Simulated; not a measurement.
This is a relaxation of cell and atoms with a PAW code on ZrTiO4 on the sites of InPS4 (No. 82); the level of theory is r2SCAN+rVV10. It starts from the PBEsol minimum.

```yaml
crystal:
  lattice:
    - [-3.0663759479, 3.0663759479, 4.340888427]
    - [3.0663759479, -3.0663759479, 4.340888427]
    - [3.0663759479, 3.0663759479, -4.340888427]
  atoms:
    - { symbol: Zr, position: [0.0, 0.0, 0.0] }
    - { symbol: Ti, position: [0.75, 0.25, 0.5] }
    - { symbol: O, position: [-0.1302324846, 0.610568438, 0.7399795398] }
    - { symbol: O, position: [0.8705888982, 0.1297879756, 0.2600204602] }
    - { symbol: O, position: [0.8702120244, 1.1302324846, 0.7408009226] }
    - { symbol: O, position: [0.389431562, 0.1294111018, 0.2591990774] }
kpoints:
  mp_grid: { grid: [6, 6, 6] }
hamiltonian:
  xc: r2scan
  dispersion: rvv10
scf:
  occupations: { method: fermi_dirac, width: 0.03 }
relax:
  f_tol: 0.01
  cell: {}
  max_steps: 120
```

The trajectory has 4 recorded frames, each with positions in Å and forces in eV/Å. Some frames, the last among them, repeat a geometry solved again on a basis re-selected at its cell; pressure is positive in compression.

Step 1: energy 0.0 meV/atom from step 1, largest force component 0.060 eV/Å, pressure +0.36 GPa
```xyz
6
Lattice="-3.0664 3.0664 4.3409 3.0664 -3.0664 4.3409 3.0664 3.0664 -4.3409" Properties=species:S:1:pos:R:3:forces:R:3 pbc="T T T"
Zr    0.0000    0.0000    0.0000    0.0000    0.0000    0.0000
Ti    0.0000    3.0664    2.1704    0.0000    0.0000    0.0000
O     4.5406   -0.0025   -1.1271   -0.0604   -0.0001   -0.0428
O    -1.4743    3.0689    3.2138    0.0604    0.0001   -0.0428
O     3.0689    1.4743    5.4680    0.0001   -0.0604    0.0428
O    -0.0025    1.5921    1.1271   -0.0001    0.0604    0.0428
```

Step 2: energy -0.1 meV/atom from step 1, largest force component 0.015 eV/Å, pressure +0.02 GPa
```xyz
6
Lattice="-3.0707 3.0707 4.3453 3.0707 -3.0707 4.3453 3.0707 3.0707 -4.3453" Properties=species:S:1:pos:R:3:forces:R:3 pbc="T T T"
Zr    0.0000    0.0000    0.0000    0.0000    0.0000    0.0000
Ti    0.0000    3.0707    2.1726    0.0000    0.0000    0.0000
O     4.5456   -0.0025   -1.1291    0.0152    0.0001    0.0107
O    -1.4749    3.0732    3.2162   -0.0152   -0.0001    0.0107
O     3.0732    1.4749    5.4744   -0.0001    0.0152   -0.0107
O    -0.0025    1.5957    1.1291    0.0001   -0.0152   -0.0107
```

Step 3: energy -0.1 meV/atom from step 1, largest force component 0.002 eV/Å, pressure 0.00 GPa
```xyz
6
Lattice="-3.0710 3.0710 4.3448 3.0710 -3.0710 4.3448 3.0710 3.0710 -4.3448" Properties=species:S:1:pos:R:3:forces:R:3 pbc="T T T"
Zr    0.0000    0.0000    0.0000    0.0000    0.0000    0.0000
Ti    0.0000    3.0710    2.1724    0.0000    0.0000    0.0000
O     4.5464   -0.0025   -1.1288    0.0018    0.0001    0.0012
O    -1.4753    3.0735    3.2160   -0.0018   -0.0001    0.0012
O     3.0735    1.4753    5.4736   -0.0001    0.0018   -0.0012
O    -0.0025    1.5957    1.1288    0.0001   -0.0018   -0.0012
```

Step 4: energy -0.2 meV/atom from step 1, largest force component 0.002 eV/Å, pressure 0.00 GPa
```xyz
6
Lattice="-3.0710 3.0710 4.3448 3.0710 -3.0710 4.3448 3.0710 3.0710 -4.3448" Properties=species:S:1:pos:R:3:forces:R:3 pbc="T T T"
Zr    0.0000    0.0000    0.0000    0.0000    0.0000    0.0000
Ti    0.0000    3.0710    2.1724    0.0000    0.0000    0.0000
O     4.5464   -0.0025   -1.1288    0.0017    0.0001    0.0012
O    -1.4753    3.0735    3.2160   -0.0017   -0.0001    0.0012
O     3.0735    1.4753    5.4736   -0.0001    0.0017   -0.0012
O    -0.0025    1.5957    1.1288    0.0001   -0.0017   -0.0012
```

In 3 steps the volume changed by +0.4 %; between the first SCF and the last, each on a basis chosen for its cell, the energy fell by 0.2 meV an atom. At the end: space group F-43m (No. 216), cubic; a = 8.687 Å in the conventional setting, 27.32 Å³ an atom. Zr is surrounded by 4 O at 1.95 Å; Ti is surrounded by 4 O at 1.81 Å; O is surrounded by 1 Ti at 1.81 Å and 1 Zr at 1.95 Å.

Run as `dft run input.yaml --threads 2 --pin off --max-ram 2211MiB --backend cpu --events-out ev --progress --plain --runs-dir out`. Wall time 78 s on 2 threads of Arm Neoverse V2 (shared host), load about 0.4 per core; peak host memory 1.1 GiB.

All values are calculated for a non-magnetic cell, which may be hypothetical.
